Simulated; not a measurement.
An input:

```yaml
crystal:
  lattice:
    - [-1.6058470006, 1.6058470006, 1.6058470006]
    - [1.6058470006, -1.6058470006, 1.6058470006]
    - [1.6058470006, 1.6058470006, -1.6058470006]
  atoms:
    - { symbol: Rh, position: [0.0, 0.0, 0.0] }
hamiltonian:
  xc: rpbe
  pseudopotentials:
    kind: paw
    paw:
      Rh: "pseudopotentials/Rh.paw"
basis:
  ecutwfc: 420
  fft_grid_basis: typed
kpoints:
  mp_grid: { grid: [16, 16, 16], shift: [0, 0, 0] }
magnetization:
  spin_polarized: false
scf:
  occupations: { method: fermi_dirac, width: 0.1 }
  lower_state_search: "off"
output:
  stress: true
```

and its output:

```
Engine: dft, aarch64-unknown-linux-gnu
Pseudopotentials: kind: paw
Pseudopotential: Rh, paw, valence charge 17, recommended cutoff 420 eV (normal) 
Functional definition: RPBE
  parameter kappa = 0.804
  parameter beta = 0.06672455060314922
  exchange = rpbe_x(kappa = kappa, mu = beta*pi^2/3)
  correlation = pbe_c(beta = beta)
Crystal: 1 atoms, lattice volume = 16.564 Å³
Basis set: ecut = 420 eV, 321 PW (Γ)
Bands: 13, of which v1, the nominal top of the filled ones, is band 9 counted from 1 (8 counted from 0)
Symmetry: 48 space group operations
Space group: Im-3m (ITA 229), of the structure as read, at distance tolerance 2.5e-5 Å
k-points: 145 of 4096
Non-local potential: Rh, projectors of the file, l = 0: 3, l = 1: 2, l = 2: 2, l = 3: 1
PAW form: soft (Blöchl's): semilocal exchange-correlation on the pseudo side does not see the compensation charge
PAW frozen core: Rh, regenerated for the run's functional, and the local potential with it (the file was generated under x = pbe(κ = 0.804, μ = 0.2195149727645171), c = pbe(β = 0.06672455060314922))
PAW one-centre angular grid: Rh, 590 points (default); XC on 64 Gauss nodes
Initial density: superposition of atomic densities (neutral atoms: chi_scale 0, normalization atom), corrected by the library's trained network
Initial wavefunctions: pseudopotential atomic-orbital guess
Functional: x = rpbe, c = pbe(β = 0.06672455060314922)
SCF iter   1: F=—  HF=-6409.964217 eV  |F-HF|=—  |Δ(HF+E_count)|=         —  Δρ=7.94e-3  dr2=5.21e-3  ethr=1.77e-3  ⟨swp⟩=4.9  Hψ=10069  notcnv=0
SCF iter   2: F=—  HF=-6409.963032 eV  |F-HF|=—  |Δ(HF+E_count)|=   1.19e-3  Δρ=4.19e-3  dr2=1.14e-3  ethr=3.06e-5  ⟨swp⟩=2.7  Hψ=4095  notcnv=0
SCF iter   3: F=—  HF=-6409.962702 eV  |F-HF|=—  |Δ(HF+E_count)|=   3.30e-4  Δρ=2.11e-3  dr2=1.15e-4  ethr=6.71e-6  ⟨swp⟩=2.4  Hψ=2680  notcnv=0
SCF iter   4: F=—  HF=-6409.962644 eV  |F-HF|=—  |Δ(HF+E_count)|=   5.72e-5  Δρ=1.61e-4  dr2=9.54e-7  ethr=6.78e-7  ⟨swp⟩=2.6  Hψ=2971  notcnv=0
SCF iter   5: F=—  HF=-6409.962648 eV  |F-HF|=—  |Δ(HF+E_count)|=   4.09e-6  Δρ=1.29e-5  dr2=7.90e-9  ethr=5.61e-9  ⟨swp⟩=2.0  Hψ=2796  notcnv=0
SCF iter   6: F=-6409.962648 eV  HF=-6409.962648 eV  |F-HF|=2.00e-11  |Δ(HF+E_count)|=   8.39e-9  Δρ=1.83e-6  dr2=1.63e-10  ethr=4.65e-11  ⟨swp⟩=1.4  Hψ=5650  notcnv=0
SCF 1 converged in 6 iterations: F = -6409.962648 eV  dr2 = 1.63e-10
SCF converged after 6 iterations
Free energy (F): -6409.962648 eV
Harris-Foulkes:  -6409.962648 eV  (|F-HF|=2.00e-11)
Internal energy: -6409.871542 eV  (E = F + TS)
E sigma→0 (E₀):  -6409.917095 eV
Entropy (-TS):   -0.091107 eV (-91.107 meV/atom)
Fermi energy:    17.504939 eV
--- Per-component energies (eV) ---
  E_band       = -153.764793
  E_kinetic    = 569.574670
  E_local      = -1792.390475  (includes V_loc(G=0)·N_el)
  E_nonlocal   = 355.287843
  E_hartree    = 630.325035
  E_xc         = -220.083176
  E_vxc        = -275.644240  (∫ρ·V_xc dr)
  E_paw        = -3594.745018  (= ΣΔE_a)
  E_vpaw       = -271.243640  (= ΣTr[D̂ρ^β])
  E_aug_tail   = 0.000924  (compensation charges beyond the density's cutoff)
  E_ewald      = -2357.737234
  E_core_change = -0.104111  (= ΣΔE_core)
  E_smearing   = -0.091107  (= −TS)
  E_closure    = -0.000000  (closes the sum)
  Σ components = -6409.962648   (vs F -6409.962648, Δ=0.00e0)
--- Stress (GPa, compression-positive) ---
      -17.883205      -0.000000      -0.000000
        0.000000     -17.883205       0.000000
        0.000000       0.000000     -17.883205
  P = ⅓ Tr σ = -17.8832 GPa (-178.832 kbar)
```

Cost: the RPBE equation of state behind this needed 0.8 s on 2 threads (processor not recorded). The program was a development build.
